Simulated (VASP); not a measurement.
# RbCl in VASP 6.6.1, single-point calculation

INCAR

```
SIGMA = 0.02
AMIX = 0.4
EDIFF = 1E-7
LASPH = .TRUE.
IMIX = 1
LCHARG = .FALSE.
NELM = 120
GGA = PE
PREC = Accurate
LREAL = .FALSE.
IBRION = -1
NBANDS = 15
LWAVE = .FALSE.
ISIF = 2
ENCUT = 520
NSW = 0
ISMEAR = -1
```

KPOINTS

```
KPOINTS created by Atomic Simulation Environment
0
Gamma
6 6 6
0 0 0
```

POSCAR

```
Rb Cl
 1.0000000000000000
     0.0000000000000000    3.3058128186000002    3.3058128186000002
     3.3719290749000002    0.0000000000000000    3.3058128186000002
     3.3719290749000002    3.3058128186000002    0.0000000000000000
 Rb  Cl
   1   1
Cartesian
  0.0000000000000000  0.0000000000000000  0.0000000000000000
  3.3719290749000002  3.3058128185999998  3.3058128185999998
```

The recommended PBE PAW datasets give the neutral cell 16 valence electrons.

Command

```
mpirun -np 1 vasp_std
```

OSZICAR

```
N       E                     dE             d eps       ncg     rms          rms(c)
DAV:   1     0.862237307609E+02    0.86224E+02   -0.68338E+03   900   0.921E+02
DAV:   2    -0.113949555216E+01   -0.87363E+02   -0.79577E+02  1324   0.171E+02
DAV:   3    -0.689292657748E+01   -0.57534E+01   -0.57082E+01  1187   0.450E+01
DAV:   4    -0.704566887014E+01   -0.15274E+00   -0.15270E+00  1363   0.722E+00
DAV:   5    -0.704654089467E+01   -0.87202E-03   -0.87201E-03  1236   0.544E-01    0.305E+00
DAV:   6    -0.668012710034E+01    0.36641E+00   -0.50992E-01  1110   0.344E+00    0.232E+00
DAV:   7    -0.665629132469E+01    0.23836E-01   -0.67846E-02  1243   0.140E+00    0.169E+00
DAV:   8    -0.666097027510E+01   -0.46790E-02   -0.94244E-03  1321   0.494E-01    0.110E+00
DAV:   9    -0.666562937175E+01   -0.46591E-02   -0.21485E-03  1028   0.293E-01    0.653E-01
DAV:  10    -0.666869106248E+01   -0.30617E-02   -0.10012E-03  1047   0.200E-01    0.388E-01
...
DAV:  18    -0.667259282353E+01   -0.19670E-04   -0.44787E-06   970   0.132E-02    0.103E-02
DAV:  19    -0.667260280206E+01   -0.99785E-05   -0.22704E-06   949   0.941E-03    0.694E-03
DAV:  20    -0.667260784836E+01   -0.50463E-05   -0.11516E-06   984   0.670E-03    0.471E-03
DAV:  21    -0.667261039277E+01   -0.25444E-05   -0.58432E-07   942   0.477E-03    0.320E-03
DAV:  22    -0.667261167154E+01   -0.12788E-05   -0.29652E-07   997   0.340E-03    0.218E-03
DAV:  23    -0.667261231168E+01   -0.64014E-06   -0.15059E-07   955   0.242E-03    0.149E-03
DAV:  24    -0.667261263059E+01   -0.31891E-06   -0.75713E-08   900   0.172E-03    0.102E-03
DAV:  25    -0.667261278841E+01   -0.15782E-06   -0.38590E-08   716   0.128E-03    0.693E-04
DAV:  26    -0.667261286613E+01   -0.77715E-07   -0.22009E-08   716   0.104E-03
   1 F= -.66726129E+01 E0= -.66726129E+01  d E =-.170710E-10
```

From OUTCAR

```
k-points           NKPTS =     30   k-points in BZ     NKDIM =     30   number of bands    NBANDS=     15

   NELECT =      16.0000    total number of electrons

   dimension x,y,z NGX =    36 NGY =   36 NGZ =   36
   dimension x,y,z NGXF=    72 NGYF=   72 NGZF=   72

  energy-cutoff  :      520.00
  volume of cell :       73.70
      direct lattice vectors                 reciprocal lattice vectors
     0.000000000  3.305812819  3.305812819    -0.148283071  0.151248733  0.151248733
     3.371929075  0.000000000  3.305812819     0.148283071 -0.151248733  0.151248733
     3.371929075  3.305812819  0.000000000     0.148283071  0.151248733 -0.151248733

 k-points in reciprocal lattice and weights: KPOINTS created by Atomic Simulation Env
   0.00000000  0.00000000  0.00000000       0.005
   0.16666667  0.00000000  0.00000000       0.037
   0.33333333  0.00000000  0.00000000       0.037
   0.50000000 -0.00000000 -0.00000000       0.019
   0.16666667  0.16666667  0.00000000       0.019
   0.33333333  0.16666667 -0.00000000       0.074
   0.50000000  0.16666667  0.00000000       0.074
  -0.33333333  0.16666667  0.00000000       0.074
   ...

 E-fermi :  -1.5779

 k-point     1 :       0.0000    0.0000    0.0000
  band No.  band energies     occupation
      1     -26.0028      2.00000
      2     -13.9700      2.00000
      3     -10.0528      2.00000
      4     -10.0519      2.00000
      5     -10.0519      2.00000
      6      -2.0141      2.00000
      7      -1.9938      2.00000
      8      -1.9938      2.00000
      9       2.8901      0.00000
     10       5.8924      0.00000
     11       6.0087      0.00000
     12       6.0087      0.00000
     13       6.8797      0.00000
     14       6.9850      0.00000
     15      10.0013      0.00000

 k-point     2 :       0.1667    0.0000    0.0000
  band No.  band energies     occupation
      1     -25.9995      2.00000
      2     -13.9834      2.00000
      3     -10.0575      2.00000
      4     -10.0536      2.00000
      5     -10.0461      2.00000
      6      -2.2417      2.00000
      7      -2.0868      2.00000
      8      -2.0783      2.00000
      9       3.4890      0.00000
     10       5.7922      0.00000
     11       6.2703      0.00000
     12       6.3376      0.00000
     13       7.2590      0.00000
     14       7.3759      0.00000
     15      11.0265      0.00000

 k-point     3 :       0.3333    0.0000    0.0000
  band No.  band energies     occupation
      1     -25.9928      2.00000
      2     -14.0099      2.00000
      3     -10.0671      2.00000
      4     -10.0568      2.00000
      5     -10.0347      2.00000
      6      -2.6419      2.00000
      7      -2.2386      2.00000
      8      -2.2375      2.00000
      9       4.7984      0.00000
     10       5.7560      0.00000
     11       7.1922      0.00000
     12       7.2431      0.00000
     13       8.2240      0.00000
     14       8.3703      0.00000
     15      10.6051      0.00000

 ...

  Total       -0.0286859      0.2321613      0.2321613      0.0000000      0.0000000     -0.0000000
  in kB       -0.6236105      5.0470254      5.0470254      0.0000000      0.0000000     -0.0000000
  external PRESSURE =       3.1568134 kB  Pullay stress =       0.0000000 kB

 POSITION                                       TOTAL-FORCE (eV/Angst)
 -----------------------------------------------------------------------------------
      0.00000      0.00000      0.00000         0.000000      0.000000     -0.000000
      3.37193      3.30581      3.30581         0.000000     -0.000000      0.000000
 -----------------------------------------------------------------------------------
    total drift:                                0.000000      0.000000      0.000000

  FREE ENERGIE OF THE ION-ELECTRON SYSTEM (eV)
  ---------------------------------------------------
  free  energy   TOTEN  =        -6.6726128661 eV

  energy  without entropy=       -6.6726128661  energy(sigma->0) =       -6.67261287
```

It converged. Results: gap between bands v and c on the k mesh 4.88 eV; least direct gap on the k mesh 4.88 eV; pressure 0.3 GPa. Band v is the last that the valence electrons fill when counted band by band, and c is the next.

On sound settings PBE gives a gap of 4.88 eV on its mesh and a pressure of 0.3 GPa for the intended cell.

The run took about 51 s on one core of a shared host (Intel Xeon Platinum 8488C) and held 0.2 GiB at most.
